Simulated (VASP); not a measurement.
# In2Se3 in VASP: relaxation of cell and atoms with PBE+D4

Aim: the relaxation of cell and atoms of In2Se3 with PBE+D4.

Program: VASP 6.6.1. These are calculated values, not measurements. Logs are shortened: lines on timing, memory, paths and dates and some standing lists are left out, and cuts for length are marked.

## Step 1: The structure

The cell holds a sheet with vacuum, 5 atoms: a = 4.070 Å, b = 4.070 Å, c = 22.750 Å, α = 90.00°, β = 90.00°, γ = 120.00°.

The cell was built by a generator and needn't be a form met in nature.

## Step 2: Relaxation of cell and atoms, PBE+D4

Input file INCAR:

```
SYSTEM = In2Se3
PREC = Accurate
ENCUT = 600
EDIFF = 1E-7
ISMEAR = 0
SIGMA = 0.03
LREAL = .False.
LASPH = .True.
NELM = 120
ALGO = Fast
ISIF = 3
LWAVE = .False.
LCHARG = .False.
GGA = PE
IVDW = 13
IBRION = 2
NSW = 40
EDIFFG = -0.005
LATTICE_CONSTRAINTS = .TRUE. .TRUE. .FALSE.
KPAR = 2
```

Input file KPOINTS:

```
regular mesh
0
Gamma
  12 12 1
  0 0 0
```

Input file POSCAR:

```
In2Se3
1.0
    4.0700000000      0.0000000000      0.0000000000
   -2.0350000000      3.5247233900      0.0000000000
    0.0000000000      0.0000000000     22.7500000000
Se In
3 2
Direct
    0.3333330000      0.6666670000      0.3516483500
    0.6666670000      0.3333330000      0.5120879100
    0.3333330000      0.6666670000      0.6483516500
    0.6666670000      0.3333330000      0.4000000000
    0.0000000000      0.0000000000      0.5868131900
```

Potentials or basis: VASP PAW PBE potentials, release 64 (Se, In_d).

On the command line:

```bash
$ cat potpaw_PBE.64/Se/POTCAR potpaw_PBE.64/In_d/POTCAR > POTCAR
$ mpirun -np 2 vasp_std > vasp.out
```

OUTCAR:

```text
SYSTEM = In2Se3
   PREC = Accurate
   ENCUT = 600
   EDIFF = 1E-7
   ISMEAR = 0
   LREAL = .False.
   LASPH = .True.
   NELM = 120
   ISIF = 3
   GGA = PE
   IVDW = 13
   IBRION = 2
   NSW = 40
   EDIFFG = -0.005

 ion  position               nearest neighbor table
   1  0.333  0.667  0.352-   4 2.59   4 2.59   4 2.59
   2  0.667  0.333  0.512-   4 2.55   5 2.90   5 2.90   5 2.90
   3  0.333  0.667  0.648-   5 2.74   5 2.74   5 2.74
   4  0.667  0.333  0.400-   2 2.55   1 2.59   1 2.59   1 2.59
   5  0.000  0.000  0.587-   3 2.74   3 2.74   3 2.74   2 2.90   2 2.90   2 2.90

  LATTYP: Found a hexagonal cell.
 ALAT       =     4.0700000000
 C/A-ratio  =     5.5896805897

  Lattice vectors:

 A1 = (   4.0700000000,   0.0000000000,   0.0000000000)
 A2 = (  -2.0350000000,   3.5247233900,   0.0000000000)
 A3 = (   0.0000000000,   0.0000000000,  22.7500000000)

Analysis of symmetry for initial positions (statically):
=====================================================================
 Subroutine PRICEL returns:
 Original cell was already a primitive cell.

 Routine SETGRP: Setting up the symmetry group for a
 hexagonal supercell.

 Subroutine GETGRP returns: Found  6 space group operations
 (whereof  6 operations were pure point group operations)
 out of a pool of 24 trial point group operations.

The static configuration has the point symmetry C_3v.

Analysis of symmetry for dynamics (positions and initial velocities):
=====================================================================
 Subroutine PRICEL returns:
 Original cell was already a primitive cell.

 Routine SETGRP: Setting up the symmetry group for a
 hexagonal supercell.

 Subroutine GETGRP returns: Found  6 space group operations
 (whereof  6 operations were pure point group operations)
 out of a pool of 24 trial point group operations.

The dynamic configuration has the point symmetry C_3v.

 Subroutine INISYM returns: Found  6 space group operations
 (whereof  6 operations are pure point group operations),
 and found     1 'primitive' translations

----------------------------------------------------------------------------------------

                                     Primitive cell

  volume of cell :     326.3630

  direct lattice vectors                    reciprocal lattice vectors
     4.070000000  0.000000000  0.000000000     0.245700246  0.141855103  0.000000000
    -2.035000000  3.524723390  0.000000000     0.000000000  0.283710206  0.000000000
     0.000000000  0.000000000 22.750000000     0.000000000  0.000000000  0.043956044

  length of vectors
     4.070000000  4.069999997 22.750000000     0.283710206  0.283710206  0.043956044

  position of ions in fractional coordinates (direct lattice)
[... 77 lines left out ...]
   ENCUT  =  600.0 eV  44.10 Ry    6.64 a.u.   8.13  8.13 45.44*2*pi/ulx,y,z
   NELM   =    120;   NELMIN=  2; NELMDL= -5     # of ELM steps
   EDIFF  = 0.1E-06   stopping-criterion for ELM
   LREAL  =      F    real-space projection
   EDIFFG = -.5E-02   stopping-criterion for IOM
   NSW    =     40    number of steps for IOM
   IBRION =      2    ionic relax: 0-MD 1-quasi-New 2-CG
   NFREE  =      1    steps in history (QN), initial steepest desc. (CG)
   ISIF   =      3    stress and relaxation
   ISYM   =      2    0-nonsym 1-usesym 2-fastsym
   POTIM  = 0.5000    time-step for ionic-motion
   TEBEG  =    0.0;   TEEND  =   0.0 temperature during run
   PSTRESS=    0.0 pullay stress
   NELECT =      44.0000    total number of electrons
   NUPDOWN=      -1.0000    fix difference up-down
   EMIN   =  10.00;   EMAX   =-10.00  energy-range for DOS
   EFERMI =   0.00;   METHOD = LEGACY
   ISMEAR =     0;   SIGMA  =   0.03  broadening in eV -4-tet -1-fermi 0-gaus
   EFERMI_NEDOS =   21; number of points for ismear=-14 and -15
   IALGO  =     68    algorithm
   IMIX   =      4    mixing-type and parameters
     AMIX     =   0.40;   BMIX     =  1.00
     AMIX_MAG =   1.60;   BMIX_MAG =  1.00
  volume/ion in A,a.u.               =      65.27       440.48
  Fermi-wavevector in a.u.,A,eV,Ry     =   0.839445  1.586321  9.587583  0.704667
  Thomas-Fermi vector in A             =   1.953664
   LORBIT       =      0    0 simple, 1 ext, 2 COOP (PROOUT), +10 PAW based schemes
   GGA     = PE    functional components
   LHFCALC =     F    Hartree Fock is set to
   AEXX    =    0.0000 exact exchange contribution
   IVDW    =    13    specifies the selected vdW correction
   LEPSILON=     F    determine dielectric tensor
   LRPA    =     F    only Hartree local field effects (RPA)
 conjugate gradient relaxation of ions
 non-spin polarized calculation
 RMM-DIIS sequential band-by-band and
 Gauss-broadening in eV      SIGMA  =   0.03
  energy-cutoff  :      600.00
  volume of cell :      326.36
 maximum number of plane-waves:     10933
 NGX is ok and might be reduce to    36
   NGX = 17   NGY = 17   NGZ = 91

--------------------------------------- Ionic step        1  -------------------------------------------

 number of electron      43.9999997 magnetization

 Free energy of the ion-electron system (eV)
  ---------------------------------------------------
  ext. energy  EPLUGINS =         0.00000000
  ---------------------------------------------------
  free energy    TOTEN  =       -18.07580420 eV

  energy without entropy =      -18.07580420  energy(sigma->0) =      -18.07580420

------------------------ aborting loop because EDIFF is reached ----------------------------------------

  DFT-D4 for vdW energy calculation

  Edisp (eV):   -1.39502
[... 114 lines left out ...]
  FREE ENERGIE OF THE ION-ELECTRON SYSTEM (eV)
  ---------------------------------------------------
  free  energy   TOTEN  =       -19.5466248196 eV

  energy  without entropy=      -19.5466248196  energy(sigma->0) =      -19.54662482

[... ionic steps 4 to 17 ...]

--------------------------------------- Ionic step       18  -------------------------------------------

 number of electron      44.0000005 magnetization

------------------------ aborting loop because EDIFF is reached ----------------------------------------
[... 81 lines left out ...]
--------------------------------------- Ionic step       20  -------------------------------------------

 number of electron      44.0000005 magnetization

 Free energy of the ion-electron system (eV)
  ---------------------------------------------------
  ext. energy  EPLUGINS =         0.00000000
  ---------------------------------------------------
  free energy    TOTEN  =       -18.15157106 eV

  energy without entropy =      -18.15157106  energy(sigma->0) =      -18.15157106

 E-fermi :  -1.5359     XC(G=0):  -4.3427

 val. band max:       -1.7168042991   @ k =   0.1667   0.0000   0.0000
 cond. band min:      -0.8606342819   @ k =   0.0000   0.0000   0.0000
 fundamental gap:      0.8561700172
 Fermi energy:        -1.5358652668

 k-point     1 :       0.0000    0.0000    0.0000
  band No.  band energies     occupation
      1     -16.4793      2.00000
      2     -16.3383      2.00000
      3     -16.3383      2.00000
      4     -16.2251      2.00000
      5     -16.2251      2.00000
      6     -15.5099      2.00000
[... 576 lines left out ...]
  FREE ENERGIE OF THE ION-ELECTRON SYSTEM (eV)
  ---------------------------------------------------
  free  energy   TOTEN  =       -19.5673778798 eV

  energy  without entropy=      -19.5673778798  energy(sigma->0) =      -19.56737788

 reached required accuracy - stopping structural energy minimisation
```

CONTCAR:

```text
In2Se3
   1.00000000000000
     4.0412475929832885   -0.0000000000000000    0.0000000000000000
    -2.0206237964916443    3.4998230751759913    0.0000000000000000
     0.0000000000000000    0.0000000000000000   22.7500000000000000
  Se              In
     3     2
Direct
     0.3333330000000032    0.6666669999999968    0.3475757214224451
     0.6666669999999968    0.3333330000000032    0.5141838142843798
     0.3333330000000032    0.6666669999999968    0.6463823524482223
     0.6666669999999968    0.3333330000000032    0.4031185665023101
     0.0000000000000000    0.0000000000000000    0.5876406453426404

  0.00000000E+00  0.00000000E+00  0.00000000E+00
  0.00000000E+00  0.00000000E+00  0.00000000E+00
  0.00000000E+00  0.00000000E+00  0.00000000E+00
  0.00000000E+00  0.00000000E+00  0.00000000E+00
  0.00000000E+00  0.00000000E+00  0.00000000E+00
```

It took 20 min on 2 MPI ranks of Intel Xeon 6975P-C (Granite Rapids), shared host; peak memory 0.71 GiB.

What came out:

```
Free energy                            : -19.5674 eV
Relaxed volume                         : 64.35 Å³/atom
Relaxed cell                           : a = 4.041 Å, b = 4.041 Å, c = 22.750 Å, α = 90.00°, β = 90.00°, γ = 120.00°
Space group after relaxing (to 0.05 Å) : P3m1 (No. 156)
Energy gained by relaxing              : 19.3 meV/atom
Ionic steps                            : 20
Largest force after relaxing           : 0.003 eV/Å
Band gap on the k mesh                 : 0.86 eV, indirect (least direct gap 0.93 eV)
Dispersion energy per atom             : -0.283 eV
```

Forces in eV/Å, atoms in the order of the input:
```
Se   0.000  0.000  0.000
Se   0.000  0.000  0.001
Se   0.000  0.000  0.001
In   0.000  0.000 -0.003
In   0.000  0.000  0.001
```

Step by step:
| step | energy change (eV) | largest force (eV/Å) | pressure (GPa) | volume (Å³) |
| --- | --- | --- | --- | --- |
| 1 | 0.0000 | 1.0368 | -0.10 | 326.36 |
| 2 | -0.0693 | 0.4384 | -0.19 | 326.41 |
| 3 | -0.0758 | 0.5896 | -0.21 | 326.43 |
| 4 | -0.0947 | 0.1148 | 0.15 | 320.91 |
| 5 | -0.0947 | 0.1274 | 0.14 | 321.06 |
| 6 | -0.0964 | 0.0252 | 0.03 | 322.08 |
| 7 | -0.0964 | 0.0184 | 0.00 | 322.23 |
| 8 | -0.0964 | 0.0185 | 0.01 | 322.21 |
| 9 | -0.0964 | 0.0147 | 0.01 | 322.12 |
| 10 | -0.0965 | 0.0185 | 0.02 | 321.84 |
| 11 | -0.0965 | 0.0221 | 0.01 | 321.77 |
| 12 | -0.0965 | 0.0073 | 0.00 | 321.69 |
| 13 | -0.0965 | 0.0099 | 0.01 | 321.65 |
| 14 | -0.0965 | 0.0080 | 0.01 | 321.66 |
| 15 | -0.0965 | 0.0093 | 0.01 | 321.65 |
| 16 | -0.0965 | 0.0084 | 0.01 | 321.65 |
| 17 | -0.0965 | 0.0077 | -0.01 | 321.79 |
| 18 | -0.0965 | 0.0073 | 0.00 | 321.75 |
| 19 | -0.0965 | 0.0071 | 0.00 | 321.77 |
| 20 | -0.0966 | 0.0033 | 0.00 | 321.77 |

Final structure:
```xyz
5
Lattice="4.0412 0.0000 0.0000 -2.0206 3.4998 0.0000 0.0000 0.0000 22.7500" Properties=species:S:1:pos:R:3 pbc="T T T"
Se    0.0000    2.3332    7.9073
Se    2.0206    1.1666   11.6977
Se    0.0000    2.3332   14.7052
In    2.0206    1.1666    9.1709
In    0.0000    0.0000   13.3688
```

Caveat: spin-orbit coupling is left out, which moves the levels of the heavy elements.
